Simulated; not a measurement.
Computed with DFT PBE, scalar-relativistic, plane waves, PAW. All cells share a 420 eV cutoff and Γ-centred k meshes spaced at most about 0.3 Å⁻¹ (about 0.25 or finer for metals, 2π included). Collinear spin in cells that started with moments and kept them past the coarse steps, no spin elsewhere.

All energies are static (0 K, no zero-point motion).

Two relaxed structures of CsGd3S:

A. (site moments Cs 0.2; Gd 7.1 (×3) μB)

Space group Pm-3m (No. 221). a = 5.617 Å, b = 5.617 Å, c = 5.617 Å, α = 90.00°, β = 90.00°, γ = 90.00°
```tsv
atom	site	symmetry	x	y	z
Cs	1a	m-3m	0.0000	0.0000	0.0000
Gd	3c	4/mm.m	0.0000	0.5000	0.5000
S	1b	m-3m	0.5000	0.5000	0.5000
```

B. (site moments Cs 0.1; Gd 7.1 (×3) μB)

Space group R3m:H (No. 160). a = 8.151 Å, b = 8.151 Å, c = 9.211 Å, α = 90.00°, β = 90.00°, γ = 120.00°
| atom | site | symmetry | x | y | z |
| --- | --- | --- | --- | --- | --- |
| Cs | 3a | 3m | 0.0000 | 0.0000 | 0.4131 |
| Gd | 9b | .m | 0.1492 | 0.2985 | 0.7813 |
| S | 3a | 3m | 0.0000 | 0.0000 | 0.9930 |

Question: Which form is favoured at zero pressure, and by what margin per atom?

Answer: B is lower, by 15 meV/atom. A has the antiperovskite type, space group Pm-3m (No. 221), 35.4 Å³/atom and no gap on its mesh; B has space group R3m (No. 160), 35.3 Å³/atom and no gap. Counting Cs or Gd atoms around S (for each partner element, those within 1.25 times its shortest distance or 1.15 times the sum of covalent radii, where it is the nearest in units of that sum or under 1.3; a plus sign parts groups by distance over the sum of covalent radii), A has S 6 and B has S 6+1+3. In A, around Cs lie 12 Gd at 3.97 Å; Gd is surrounded by 2 S at 2.81 Å, 4 Cs at 3.97 Å and 8 Gd at 3.97 Å; S is surrounded by 6 Gd at 2.81 Å. In B, Cs is surrounded by 12 Gd at 3.78–4.10 Å and 1 S at 3.87 Å; Gd is surrounded by 2 S at 2.83–2.87 Å, 2 Gd at 3.65 Å, 4 Cs at 3.78–4.10 Å and 4 Gd at 3.89 Å; S is surrounded by 6 Gd at 2.83–2.87 Å, 1 Cs at 3.87 Å and 3 Cs at 4.77 Å. Both come from invented guesses.

The 4f shell of Gd is treated without a Hubbard U, which places its levels poorly. The magnetic state reached may not be the lowest. Cells relaxed within their symmetry can be saddle points. Some structure types and database cells were kept out of the candidates from the start, so a known form may be missing.

Of two of the runs behind this (PBE cell relaxation; inputs of 5 atoms), the shorter took 1.8 min of wall time and the longer 5.2 min, on one thread of Intel Xeon 6975P-C (Granite Rapids). Launch command: `dft run input.yaml --threads 1 --pin off --max-ram 2560MiB --backend cpu --events-out ev --progress --plain --runs-dir out`. The hosts were shared, and the program was a development build.
